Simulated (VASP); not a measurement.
Here is a VASP 6.6.1 calculation.

File INCAR:

```
PREC = Accurate
ENCUT = 600
EDIFF = 1E-6
ISMEAR = 0
SIGMA = 0.1
LREAL = F
LASPH = T
NELM = 100
ALGO = Fast
ISIF = 3
LWAVE = F
LCHARG = F
GGA = PE
IBRION = 2
NSW = 100
EDIFFG = -0.01
```

The input KPOINTS:

```
Automatic mesh
0
Gamma
  12 12 8
```

File POSCAR:

```
SnH4
1.0
    3.4713128777      0.0000000000      0.0000000000
   -1.7356564389      3.0062451366      0.0000000000
    0.0000000000      0.0000000000      4.6710667300
Sn H
1 4
Direct
    0.0000000000      0.0000000000      0.0000000000
    0.0000000000      0.0000000000      0.4128722391
    0.0000000000      0.0000000000      0.5871277609
    0.3333333333      0.6666666667      0.5000000000
    0.6666666667      0.3333333333      0.5000000000
```

Potentials or basis: VASP PAW PBE potentials, release 64 (Sn_d, H).

The run is started by

```console
$ cat potpaw_PBE.64/Sn_d/POTCAR potpaw_PBE.64/H/POTCAR > POTCAR
$ mpirun -np 1 vasp_std > vasp.out
```

Question: What does it give for the space group after relaxing (to 0.05 Å)?

Answer: P6/mmm (No. 191).

Question: Estimate the relaxed cell.

Answer: a = 3.271 Å, b = 3.271 Å, c = 4.994 Å, α = 90.00°, β = 90.00°, γ = 120.00°.

Stress tensor (GPa, compression positive):
```
-0.15  0.00  0.00
 0.00 -0.15  0.00
 0.00  0.00  0.07
```

Timing: the PBE cell relaxation behind this (5 atoms in its input) took 9 min on one MPI rank of AMD EPYC 9R45 (Zen 5). The host was shared with other jobs.
